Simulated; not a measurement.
**NiS (element-swapped structure): how the settings move a single-point run**

Question: which choices in the input matter for NiS (element-swapped structure)?

Computed with an electronic-structure code (reference: DFT r2SCAN, plane waves, PAW, scalar-relativistic, no spin polarisation, unless a step's input says otherwise).

## (1) The starting structure

It takes space group P6_3/mmc (No. 194, hexagonal). The conventional cell has a = 3.827 Å, b = 3.827 Å, c = 6.357 Å, α = 90.00°, β = 90.00°, γ = 120.00°. S (site symmetry -6m2) has 6 Ni at 2.72 Å as nearest neighbours. Around Ni (site symmetry -3m) lie 6 S at 2.72 Å.

Structure file:

```xyz
4
Lattice="1.9137 3.3147 0.0000 -1.9137 3.3147 0.0000 0.0000 0.0000 6.3570" Properties=species:S:1:pos:R:3 pbc="T T T"
S    -0.0002    2.2099    1.5893
S    -0.0002    4.4195    4.7678
Ni    0.0000    0.0000    0.0000
Ni    0.0000    0.0000    3.1785
```

## (2) Reference

File input.yaml:

```yaml
crystal:
  lattice:
    - [1.913736, 3.314686, 0.0]
    - [-1.913736, 3.314686, 0.0]
    - [0.0, 0.0, 6.357015]
  atoms:
    - { symbol: S, position: [0.3333, 0.3334, 0.25] }
    - { symbol: S, position: [0.6666, 0.6667, 0.75] }
    - { symbol: Ni, position: [0.0, 0.0, 0.0] }
    - { symbol: Ni, position: [0.0, 0.0, 0.5] }
  symmetry: { tolerance: 0.0003 }
kpoints:
  mp_grid: { grid: [5, 5, 3], shift: [0, 0, 0] }
magnetization:
  spin_polarized: false
scf:
  occupations: { method: fermi_dirac }
hamiltonian:
  pseudopotentials: { kind: paw }
  xc: r2scan
basis:
  ecutwfc: 500
output:
  forces: true
  stress: true
  eigenvalues: true
  write_density: true
  write_potential: true
  elf: true
  volumetric_format: npy
```

Run with:

```
> dft run input.yaml --threads 1 --pin off --max-ram 2560MiB --backend cpu --events-out ev --progress --plain --runs-dir out
```

Output (excerpt; [...] marks lines left out):

```text
Warning: the atoms were moved onto the symmetric positions of the space group found under crystal.symmetry.tolerance 3.0e-4 (fractional; no operation is sought that the atoms, as they stand in a round, miss by more than twice it, and no atom is moved by as much as it), and the run uses [...]
Warning: RAYON_NUM_THREADS=1 ignored (pool sized by the plan → 1); use --threads N
[...]
Pseudopotentials: kind: paw
Pseudopotential: S, paw, valence charge 6, recommended cutoff 500 eV (meta_gga), S.paw
Pseudopotential: Ni, paw, valence charge 18, recommended cutoff 500 eV (meta_gga), Ni.paw
Functional definition: r2SCAN
[...]
Crystal: 4 atoms, lattice volume = 80.651 Å³
Basis set: ecut = 500 eV, 2033 PW (Γ), exchange–correlation on 120×120×192 points (64 copies of the dense FFT grid, shifted against one another)
Bands: 29, of which v1, the nominal top of the filled ones, is band 24 counted from 1 (23 counted from 0)
Symmetry: 24 space group operations
Space group: P63/mmc (ITA 194), of the structure as read, at distance tolerance 1.3e-3 Å
k-points: 10 of 75
[...]
SCF iter   1: F=—  HF=-13500.544442 eV  |F-HF|=—  |Δ(HF+E_count)|=         —  Δρ=2.26e-2  dr2=2.77e-1  dr2_τ=5.93e-2  ethr=1.77e-3  ⟨swp⟩=5.4  Hψ=1190  notcnv=0
[...]
SCF iter   7: F=-13500.634245 eV  HF=-13500.634245 eV  |F-HF|=4.83e-8  |Δ(HF+E_count)|=   2.66e-7  Δρ=1.16e-5  dr2=9.80e-8  dr2_τ=4.65e-9  ethr=2.08e-10  ⟨swp⟩=9.4  Hψ=2248  notcnv=0
[...]
SCF converged after 7 iterations
Free energy (F): -13500.634245 eV
[...]
E sigma→0 (E₀):  -13500.556809 eV
Entropy (-TS):   -0.154871 eV (-38.718 meV/atom)
Fermi energy:    6.513060 eV
[...]
--- Forces (eV/Å), atoms counted from 1 ---
  atom   1  S     -0.00000000    -0.00000000     0.00000000
  atom   2  S      0.00000000     0.00000000     0.00000000
  atom   3  Ni    -0.00000000     0.00000000     0.00000000
  atom   4  Ni    -0.00000000     0.00000000    -0.00000000
[...]
--- Stress (GPa, compression-positive) ---
      -21.210620      -0.000000       0.000000
       -0.000000     -21.210620       0.000000
        0.000000       0.000000     -25.521919
  P = ⅓ Tr σ = -22.6477 GPa (-226.477 kbar)
--- Band table (eV; the first three rows and the last of 10) ---
[...]
```

Wall time 2.6 s (1 thread, shared host); peak memory 0.57 GiB.

## (3) Variant: accuracy low

Changes to input.yaml since step 2:

```diff
@@ -30 +30,2 @@
   volumetric_format: npy
+accuracy: low
```

Run with:

```
> dft run input.yaml --threads 1 --pin off --max-ram 2560MiB --backend cpu --events-out ev --progress --plain --runs-dir out
```

Output (excerpt; [...] marks lines left out):

```text
Warning: the atoms were moved onto the symmetric positions of the space group found under crystal.symmetry.tolerance 3.0e-4 (fractional; no operation is sought that the atoms, as they stand in a round, miss by more than twice it, and no atom is moved by as much as it), and the run uses [...]
settings of this run that can trade accuracy for cost: accuracy: low. Do not mix this run's numbers with those of runs without the same settings; the input reference describes each key
Warning: RAYON_NUM_THREADS=1 ignored (pool sized by the plan → 1); use --threads N
[...]
[... 4 set-up lines as earlier in the session ...]
[...]
Crystal: 4 atoms, lattice volume = 80.651 Å³
Basis set: ecut = 500 eV, 2033 PW (Γ), exchange–correlation on 90×90×144 points (27 copies of the dense FFT grid, shifted against one another)
[...]
SCF iter   7: F=-13500.634228 eV  HF=-13500.634228 eV  |F-HF|=4.84e-8  |Δ(HF+E_count)|=   2.66e-7  Δρ=1.16e-5  dr2=9.81e-8  dr2_τ=4.65e-9  ethr=2.08e-10  ⟨swp⟩=9.4  Hψ=2257  notcnv=0
[...]
SCF converged after 7 iterations
Free energy (F): -13500.634228 eV
[...]
E sigma→0 (E₀):  -13500.556793 eV
Entropy (-TS):   -0.154871 eV (-38.718 meV/atom)
Fermi energy:    6.513062 eV
[...]
--- Forces (eV/Å), atoms counted from 1 ---
  atom   1  S     -0.00000000    -0.00000000     0.00000000
  atom   2  S      0.00000000     0.00000000     0.00000000
  atom   3  Ni     0.00000000     0.00000000    -0.00000000
  atom   4  Ni    -0.00000000     0.00000000     0.00000000
[...]
--- Stress (GPa, compression-positive) ---
      -21.210580      -0.000000       0.000000
       -0.000000     -21.210580       0.000000
        0.000000       0.000000     -25.521901
  P = ⅓ Tr σ = -22.6477 GPa (-226.477 kbar)
--- Band table (eV; the first three rows and the last of 10) ---
[...]
settings of this run that can trade accuracy for cost: accuracy: low. Do not mix this run's numbers with those of runs without the same settings; the input reference describes each key
```

It took 2.1 s on 1 thread, shared host; peak memory 0.48 GiB.

Changing the accuracy level leaves the energy as it was (0.0 meV/atom).

## (4) Changing settings: hubbard.sites [{species: Ni, l: d, u_eff: 6.0}], hubbard.double_counting fll

Changes to input.yaml since step 2:

```diff
@@ -20,2 +20,3 @@
   xc: r2scan
+  hubbard: { sites: [{ species: Ni, l: d, u_eff: 6.0 }], double_counting: fll }
 basis:
```

Run with:

```
> dft run input.yaml --threads 1 --pin off --max-ram 2560MiB --backend cpu --events-out ev --progress --plain --runs-dir out
```

Output (excerpt; [...] marks lines left out):

```text
Warning: the atoms were moved onto the symmetric positions of the space group found under crystal.symmetry.tolerance 3.0e-4 (fractional; no operation is sought that the atoms, as they stand in a round, miss by more than twice it, and no atom is moved by as much as it), and the run uses [...]
Warning: RAYON_NUM_THREADS=1 ignored (pool sized by the plan → 1); use --threads N
S: projections on atomic orbitals take those of the free atom [Ne] 3s2 3p4, of charge +0.00 (hamiltonian.pseudopotentials.projection_atoms); the dataset's partial waves leave at most 1.6e-7 of an orbital's norm unspanned inside its sphere
Ni: projections on atomic orbitals take those of the free atom [Ne] 3s2 3p6 3d8 4s2, of charge +0.00 (hamiltonian.pseudopotentials.projection_atoms); the dataset's partial waves leave at most 1.6e-6 of an orbital's norm unspanned inside its sphere
[...]
[... 2 set-up lines as earlier in the session ...]
[...]
[... 1 set-up line as earlier in the session ...]
k-points: 10 of 75
[...]
SCF iter   1: F=—  HF=-13505.609231 eV  |F-HF|=—  |Δ(HF+E_count)|=         —  Δρ=3.20e-1  dr2=7.09e1  dr2_τ=4.94e-1  ethr=3.10e-3  ⟨swp⟩=5.1  Hψ=1065  notcnv=0
[...]
SCF iter  12: F=-13495.323246 eV  HF=-13495.323246 eV  |F-HF|=7.02e-8  |Δ(HF+E_count)|=   3.15e-8  Δρ=8.84e-6  dr2=6.89e-8  dr2_τ=3.06e-9  ethr=2.08e-10  ⟨swp⟩=8.8  Hψ=2096  notcnv=0
[...]
SCF converged after 12 iterations
Free energy (F): -13495.323246 eV
[...]
E sigma→0 (E₀):  -13495.255719 eV
Entropy (-TS):   -0.135055 eV (-33.764 meV/atom)
Fermi energy:    6.149012 eV
[...]
--- Forces (eV/Å), atoms counted from 1 ---
  atom   1  S     -0.00000000    -0.00000000     0.00000000
  atom   2  S      0.00000000     0.00000000     0.00000000
  atom   3  Ni     0.00000000    -0.00000000     0.00000000
  atom   4  Ni     0.00000000     0.00000000    -0.00000000
[...]
--- Stress (GPa, compression-positive) ---
      -20.645150      -0.000000       0.000000
       -0.000000     -20.645150       0.000000
        0.000000       0.000000     -24.295668
  P = ⅓ Tr σ = -21.8620 GPa (-218.620 kbar)
--- Band table (eV; the first three rows and the last of 10) ---
[...]
Occupation matrices written to <dir>
```

Wall time 3.3 s (1 thread, shared host); peak memory 0.55 GiB.

Changing the Hubbard U moves the energy by +1.33 eV/atom, and the pressure goes from -22.6 to -21.9 GPa. The U term adds an energy of its own, so the shift says nothing about which run is better. Cost: 12 SCF cycles against 7.

## (5) Variant: chi_scale 0.0

Changes to input.yaml since step 2:

```diff
@@ -17,2 +17,3 @@
   occupations: { method: fermi_dirac }
+  initial_density: { chi_scale: 0.0 }
 hamiltonian:
```

Run with:

```
> dft run input.yaml --threads 1 --pin off --max-ram 2560MiB --backend cpu --events-out ev --progress --plain --runs-dir out
```

Output (excerpt; [...] marks lines left out):

```text
Warning: the atoms were moved onto the symmetric positions of the space group found under crystal.symmetry.tolerance 3.0e-4 (fractional; no operation is sought that the atoms, as they stand in a round, miss by more than twice it, and no atom is moved by as much as it), and the run uses [...]
Warning: RAYON_NUM_THREADS=1 ignored (pool sized by the plan → 1); use --threads N
[...]
[... 4 set-up lines as earlier in the session ...]
[...]
Crystal: 4 atoms, lattice volume = 80.651 Å³
Basis set: ecut = 500 eV, 2033 PW (Γ), exchange–correlation on 120×120×192 points (64 copies of the dense FFT grid, shifted against one another)
Bands: 29, of which v1, the nominal top of the filled ones, is band 24 counted from 1 (23 counted from 0)
[... 2 set-up lines as earlier in the session ...]
k-points: 10 of 75
[...]
SCF iter   1: F=—  HF=-13502.568332 eV  |F-HF|=—  |Δ(HF+E_count)|=         —  Δρ=2.03e-1  dr2=2.61e1  dr2_τ=2.23e-1  ethr=3.10e-3  ⟨swp⟩=4.9  Hψ=1059  notcnv=0
[...]
SCF iter  10: F=-13500.634245 eV  HF=-13500.634245 eV  |F-HF|=7.11e-10  |Δ(HF+E_count)|=   7.04e-7  Δρ=9.54e-6  dr2=6.52e-8  dr2_τ=1.35e-9  ethr=2.08e-10  ⟨swp⟩=7.3  Hψ=2200  notcnv=0
[...]
SCF converged after 10 iterations
Free energy (F): -13500.634245 eV
[...]
E sigma→0 (E₀):  -13500.556808 eV
Entropy (-TS):   -0.154873 eV (-38.718 meV/atom)
Fermi energy:    6.513113 eV
[...]
--- Forces (eV/Å), atoms counted from 1 ---
  atom   1  S      0.00000000    -0.00000000     0.00000000
  atom   2  S      0.00000000     0.00000000     0.00000000
  atom   3  Ni     0.00000000     0.00000000     0.00000000
  atom   4  Ni     0.00000000     0.00000000     0.00000000
[...]
--- Stress (GPa, compression-positive) ---
      -21.211045      -0.000000       0.000000
       -0.000000     -21.211045       0.000000
        0.000000       0.000000     -25.522464
  P = ⅓ Tr σ = -22.6482 GPa (-226.482 kbar)
--- Band table (eV; the first three rows and the last of 10) ---
[...]
```

Run time: 2.7 s. Hardware: 1 thread, shared host; peak memory 0.55 GiB.

The changed start doesn't alter the result here (within 0.5 meV/atom). Cost: 10 SCF cycles against 7.

## (6) Changing settings: mp_grid.shift [0.5, 0.5, 0.5]

Changes to input.yaml since step 2:

```diff
@@ -12,3 +12,3 @@
 kpoints:
-  mp_grid: { grid: [5, 5, 3], shift: [0, 0, 0] }
+  mp_grid: { grid: [5, 5, 3], shift: [0.5, 0.5, 0.5] }
 magnetization:
@@ -26,5 +26 @@
   eigenvalues: true
-  write_density: true
-  write_potential: true
-  elf: true
-  volumetric_format: npy
```

Run with:

```
> dft run input.yaml --threads 1 --pin off --max-ram 2560MiB --backend cpu --events-out ev --progress --plain --runs-dir out
```

Output (excerpt; [...] marks lines left out):

```text
Warning: the atoms were moved onto the symmetric positions of the space group found under crystal.symmetry.tolerance 3.0e-4 (fractional; no operation is sought that the atoms, as they stand in a round, miss by more than twice it, and no atom is moved by as much as it), and the run uses [...]
Warning: crystal.symmetry: narrowed to the stabiliser of the k-point mesh — unitary ops 24 → 8; excluded 16 operations that carry a point of the 5×5×3 mesh (shift [0.5, 0.5, 0.5]) off the mesh (the run samples exactly the mesh kpoints.mp_grid names, as under crystal.symmetry.detect: [...]
Warning: RAYON_NUM_THREADS=1 ignored (pool sized by the plan → 1); use --threads N
[...]
[... 4 set-up lines as earlier in the session ...]
[...]
Crystal: 4 atoms, lattice volume = 80.651 Å³
Basis set: ecut = 500 eV, 2033 PW (Γ), exchange–correlation on 120×120×192 points (64 copies of the dense FFT grid, shifted against one another)
Bands: 29, of which v1, the nominal top of the filled ones, is band 24 counted from 1 (23 counted from 0)
Symmetry: 8 space group operations
k-points: 18 of 75
[...]
SCF iter   1: F=—  HF=-13500.563792 eV  |F-HF|=—  |Δ(HF+E_count)|=         —  Δρ=2.36e-2  dr2=3.12e-1  dr2_τ=6.04e-2  ethr=1.77e-3  ⟨swp⟩=5.1  Hψ=2135  notcnv=0
[...]
SCF iter   7: F=-13500.649555 eV  HF=-13500.649555 eV  |F-HF|=8.78e-8  |Δ(HF+E_count)|=   1.78e-7  Δρ=1.13e-5  dr2=1.95e-8  dr2_τ=1.01e-8  ethr=2.08e-10  ⟨swp⟩=6.8  Hψ=2766  notcnv=0
[...]
SCF converged after 7 iterations
Free energy (F): -13500.649555 eV
[...]
E sigma→0 (E₀):  -13500.581225 eV
Entropy (-TS):   -0.136660 eV (-34.165 meV/atom)
Fermi energy:    6.522219 eV
[...]
--- Forces (eV/Å), atoms counted from 1 ---
  atom   1  S      0.00000000    -0.01705120     0.00000000
  atom   2  S      0.00000000     0.01705120     0.00000000
  atom   3  Ni     0.00000000     0.00000000     0.00000000
  atom   4  Ni     0.00000000     0.00000000     0.00000000
[...]
--- Stress (GPa, compression-positive) ---
      -21.255593       0.000000       0.000000
        0.000000     -21.358383       0.000000
        0.000000       0.000000     -25.468079
  P = ⅓ Tr σ = -22.6940 GPa (-226.940 kbar)
--- Band table (eV; the first three rows and the last of 18) ---
[...]
```

Run time: 3.1 s. Hardware: 1 thread, shared host; peak memory 0.58 GiB.

Changing the k-point mesh moves the energy by -3.8 meV/atom. The energy is not variational in the mesh, so the sign tells nothing.

## (7) All runs together

```
                                                                            run     ending                                        energy change  pressure (GPa)  gap (eV)  force (eV/Å)  cycles   time
                                                                      reference  converged                                                    0           -22.6      0.00          0.00       7  2.6 s
                                                                1: accuracy low  converged                                         0.0 meV/atom           -22.6      0.00          0.00       7  2.1 s
2: hubbard.sites [{species: Ni, l: d, u_eff: 6.0}], hubbard.double_counting fll  converged  +1.33 eV/atom (U changed: no physical gain or loss)           -21.9      0.00          0.00      12  3.3 s
                                                               3: chi_scale 0.0  converged                                         0.0 meV/atom           -22.6      0.00          0.00      10  2.7 s
                                               4: mp_grid.shift [0.5, 0.5, 0.5]  converged                                        -3.8 meV/atom           -22.7      0.00          0.02       7  3.1 s
```

Times don't compare one to one where runs were asked for different outputs or read a saved state (see the inputs); cycles may leave out searches for a lower state.

Residual by cycle in the longest SCF loop of each run; runs are numbered as in the table. The quantity is the density residual dr2, in eV.

```
cycle  reference   run 1    run 2    run 3    run 4
    1      0.277   0.277     70.9     26.1    0.312
    2     0.0213  0.0213     29.6     27.5  0.00579
    3      0.066   0.066     4.34    0.923    0.061
    4     0.0029  0.0029     8.61    0.969  0.00101
    5     4.7e-5  4.7e-5     4.63    0.155   4.4e-5
    6     3.3e-7  3.3e-7     0.16  0.00215   8.4e-7
    7     9.8e-8  9.8e-8   0.0194   9.7e-4   1.9e-8
    8          -       -   0.0177   4.5e-5        -
    9          -       -  0.00205   9.1e-6        -
   10          -       -   8.5e-6   6.5e-8        -
   11          -       -   1.2e-7        -        -
   12          -       -   6.9e-8        -        -
```

Of the converged runs whose energies compare with the reference's, «mp_grid.shift [0.5, 0.5, 0.5]» moves the energy most (-3.8 meV/atom). A changed U is a change of model: its shifts are not errors of convergence. The structure is not at rest: the sound run finds -23 GPa, so these are no properties of the relaxed crystal. The reference leaves spin out although Ni can carry a moment, so its state need not be the lowest.

The reference is no final answer either: its mesh is coarse for a cell with so small a gap or none; the structure is made up and not relaxed.
